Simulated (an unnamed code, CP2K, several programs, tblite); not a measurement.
Energy against volume for AlBAs2, ordered on the zincblende lattice (P-4m2) with 4 atoms a cell, at fixed shape and fractional coordinates, computed by several methods (PBE and r2SCAN, where shown, with plane waves in the unnamed code); the cell shown is that of r2SCAN. With free coordinates or axes held, a curve is too stiff, and on another method's shape its minimum isn't the method's own volume. Space group P-4m2 (No. 115), tetragonal; a = 3.661 Å, c = 5.413 Å in the conventional setting, 18.14 Å³ an atom. B has 4 As at 2.16 Å; As has 2 B at 2.16 Å and 2 Al at 2.40 Å; Al has 4 As at 2.40 Å. The calculation is spin-unpolarised, and the structure need not be a phase that has been made. Energies count from each curve's lowest point; fits are third-order Birch-Murnaghan.

```
CELL_PARAMETERS angstrom
3.66088 0.00000 0.00000
0.00000 3.66088 0.00000
0.00000 0.00000 5.41298
ATOMIC_POSITIONS crystal
B 0.00000 0.00000 0.00000
As 0.00000 0.50000 0.21287
Al 0.50000 0.50000 0.50000
As 0.50000 0.00000 0.78713
```

GFN1-xTB (tblite), on the shape of the cell shown, as a cluster of 72 atoms at the zone centre:
```csv
V (Å³/atom),E (meV/atom)
15.960,37.36
17.048,0.00
18.136,8.52
19.224,43.22
20.313,98.04
```
This method gives a far smaller gap than DFT in a full basis, or none.
The points scatter about the fit by more than 0.3 meV an atom, so no fit is quoted.

Question: r2SCAN, on the shape of its own relaxed cell, gives
```csv
V (Å³/atom),E (meV/atom)
17.048,22.32
17.592,5.28
18.136,0.00
18.680,4.78
19.224,18.16
```
What equilibrium volume and bulk modulus follow?

Answer: V₀ = 18.14 Å³ an atom and B₀ = 99 GPa.

light PBE (260 eV and a coarse mesh), on the shape of the cell shown:
```tsv
V (Å³/atom)	E (meV/atom)
16.685	68.65
17.411	30.23
18.136	6.49
18.862	0.00
19.587	19.87
20.313	44.16
```
The points scatter about the fit by more than 0.3 meV an atom, since at so low a cutoff the number of plane waves jumps with the volume, so no fit is quoted.

PBE/DZVP (CP2K), on the shape of the cell shown:

| V (Å³/atom) | E (meV/atom) |
| --- | --- |
| 15.960 | 135.26 |
| 17.048 | 40.09 |
| 18.136 | 0.00 |
| 19.224 | 0.52 |
| 20.313 | 30.96 |

V₀ = 18.65 Å³ an atom and B₀ = 88 GPa.

GFN2-xTB (tblite), on the shape of the cell shown, as a cluster of 72 atoms at the zone centre:
```csv
V (Å³/atom),E (meV/atom)
15.960,198.45
17.048,80.60
18.136,19.98
19.224,0.00
20.313,9.34
```
V₀ = 19.37 Å³ an atom and B₀ = 73 GPa.

Spin-orbit coupling is left out.

Wall times, where recorded: PBE single point in the unnamed code (6 runs, 4 atoms), 0.45 to 0.71 s each on 2 threads; r2SCAN single point in the unnamed code (5 runs, 4 atoms), 3.1 to 4.4 s each on 2 threads. They ran on Intel Xeon 6975P-C (Granite Rapids). Each time covers all that its run computed. The hosts were shared, so the times are rough. The unnamed code was a development build.
